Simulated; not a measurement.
# Energy, volume and coordination in Cd₃Te

Theory: DFT PBE, scalar-relativistic, plane waves, PAW. Settings: cutoff 420 eV, Γ-centred meshes spaced at most about 0.3 Å⁻¹, and about 0.25 Å⁻¹ or finer for metals (2π included), Gaussian smearing. No spin polarisation.

All energies are static (0 K, no zero-point motion). Rows are sorted by volume; energies count from the lowest form computed. Coordination counts Cd atoms around Te (those within 1.25 times the shortest such distance or 1.15 times the sum of covalent radii, 1.27 where that leaves under three; a plus sign parts nearer from farther groups; the shortest distance is added where it exceeds 1.18 times the sum of covalent radii). The table shows 5 of 7 forms computed.

```
row                      form    source  atoms      coordination  V (Å³/atom)  gap on mesh (eV)  ΔE (meV/atom)
  1  Cu3Au (L1_2) type, Pm-3m  invented      4             Te 12         25.8                 0              ?
  2                      Cmmm  invented      4            Te 4+4         26.1                 0             94
  3   BiF3 (D0_3) type, Fm-3m  invented      4            Te 8+6         26.9                 0            100
  4           A15 type, Pm-3n  invented      8  Te 12 from 3.4 Å         27.0                 0            135
  5                      R-3c  invented      8              Te 6         27.8                 0              0
```

The cell of row 1:

```cif
data_structure
_symmetry_space_group_name_H-M 'Pm-3m'
_symmetry_Int_Tables_number 221
_cell_length_a 4.6930
_cell_length_b 4.6930
_cell_length_c 4.6930
_cell_angle_alpha 90.000
_cell_angle_beta 90.000
_cell_angle_gamma 90.000
_cell_volume 103.36
loop_
_atom_site_label
_atom_site_type_symbol
_atom_site_symmetry_multiplicity
_atom_site_Wyckoff_symbol
_atom_site_fract_x
_atom_site_fract_y
_atom_site_fract_z
_atom_site_occupancy
Cd1 Cd 3 c 0.50000 0.50000 0.00000 1
Te1 Te 1 a 0.00000 0.00000 0.00000 1
```

Question: How far above the lowest form does the open row lie?

Answer: 99 meV/atom, which puts it level, within the accuracy, with row 2 and level, within the accuracy, with row 3. Counting Cd atoms around Te, row 1 has Te 12 and the lowest form (row 5) has Te 6.

An observed structure of this formula, if there is one, may be missing.

The k mesh leaves some 4 meV/atom of noise in the energy of each metallic cell. These runs have no spin–orbit coupling, which can matter for Te. Cells relaxed within their symmetry can be saddle points. Some candidate types were left out of the draw beforehand, so a known form may be missing.
